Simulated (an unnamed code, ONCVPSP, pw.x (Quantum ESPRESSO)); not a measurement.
**What a changed setting does to a pw.x run (sc Sr)**

Potential: optimised norm-conserving Vanderbilt (ONCV), ONCVPSP 4.0.1.1 (patched build), PBE; core [Ar] 3d10, reference 4s2 4p6 5s2; waves: 4s+5s: rc 2.45 bohr, ncon 4, nbas 7, qcut 5.1 1/bohr, 3 projectors, debl 2.6 Ha; 4p: rc 2.05 bohr, ncon 3, nbas 6, qcut 7.1 1/bohr, 2 projectors, debl 2.7 Ha; d scattering state at 0.28 Ha: rc 2.05 bohr, ncon 3, nbas 6, qcut 4.1 1/bohr, local; local part: the d channel; core correction: Teter function fitted to the true core (icmod 2), fcfact 0.65. In the d channel the program set the typed energies aside and used 0.050 Ha.

The reference run (k-mesh 9³, cutoffs 50/200 Ry, Fermi–Dirac 0.01 Ry, mixing_beta 0.4, conv_thr 1e-9, no spin) gives 0.01 GPa at 58.379 Å³/atom, where all-electron LAPW gives -0.03 GPa. This run, with its own iteration cap, changes input_dft to pbee, a wrong or extreme entry chosen on purpose.

```
&control
  calculation='scf', prefix='x', pseudo_dir='./', outdir='./tmp', tstress=.true., disk_io='none'
/
&system
  ibrav=0, nat=1, ntyp=1, ecutwfc=50, ecutrho=200, nbnd=12,
  occupations='smearing', smearing='fd', degauss=0.01, input_dft='pbee'
/
&electrons
  conv_thr=1e-09, mixing_beta=0.4, electron_maxstep=70
/
ATOMIC_SPECIES
Sr 1.0 Sr.UPF
CELL_PARAMETERS angstrom
  3.87928973 0.00000000 0.00000000
  0.00000000 3.87928973 0.00000000
  0.00000000 0.00000000 3.87928973
ATOMIC_POSITIONS crystal
Sr 0.0000 0.0000 0.0000
K_POINTS automatic
9 9 9 0 0 0
```

```bash
pw.x < Sr.scf.in > Sr.scf.out
```

Problem. How does the run end?

Solution. It converges in 8 iterations; the free energy moves by +337.42 eV/atom and the pressure by +13.84 GPa. The name is a misspelling that pw.x reads only in part, so most of exchange and correlation is missing and the result is not meaningful.

```
Exchange-correlation= PBEE
     Message from routine setup:
     using ibrav=0 with symmetry is DISCOURAGED, use correct ibrav instead
     lattice parameter (alat)  =       7.3308  a.u.
     unit-cell volume          =     393.9610 (a.u.)^3
     number of electrons       =        10.00
     number of Kohn-Sham states=           12
     kinetic-energy cutoff     =      50.0000  Ry
     charge density cutoff     =     200.0000  Ry
     scf convergence threshold =      1.0E-09
     Exchange-correlation= PBEE
     number of k points=    35  Fermi-Dirac smearing, width (Ry)=  0.0100
     iteration #  1     ecut=    50.00 Ry     beta= 0.40
     total energy              =     -52.81709993 Ry
     estimated scf accuracy    <       0.86704260 Ry
     iteration #  2     ecut=    50.00 Ry     beta= 0.40
     total energy              =     -52.93501094 Ry
     estimated scf accuracy    <       0.03483082 Ry
     iteration #  3     ecut=    50.00 Ry     beta= 0.40
     total energy              =     -52.94367179 Ry
     estimated scf accuracy    <       0.00068227 Ry
     [... 2 iterations left out ...]
     iteration #  6     ecut=    50.00 Ry     beta= 0.40
     total energy              =     -52.94372755 Ry
     estimated scf accuracy    <       0.00000044 Ry
     iteration #  7     ecut=    50.00 Ry     beta= 0.40
     total energy              =     -52.94372760 Ry
     estimated scf accuracy    <       0.00000002 Ry
     iteration #  8     ecut=    50.00 Ry     beta= 0.40
     the Fermi energy is    12.1369 ev
!    total energy              =     -52.94372761 Ry
     estimated scf accuracy    <          2.8E-10 Ry
     smearing contrib. (-TS)   =      -0.00470937 Ry
     The total energy is F=E-TS. E is the sum of the following terms:
     one-electron contribution =     -26.19958467 Ry
     hartree contribution      =      12.31967849 Ry
     xc contribution           =      -0.35529582 Ry
     ewald contribution        =     -38.70381624 Ry
     convergence has been achieved in   8 iterations
          total   stress  (Ry/bohr**3)                   (kbar)     P=      138.48
     Message from routine punch:
     Nothing written, as per user request (disk_io='none')
```

The run took about 10 s on one core of a shared host (Neoverse-V2, 192 threads, 742 GiB, load 112).

The version of Quantum ESPRESSO was 7.5.
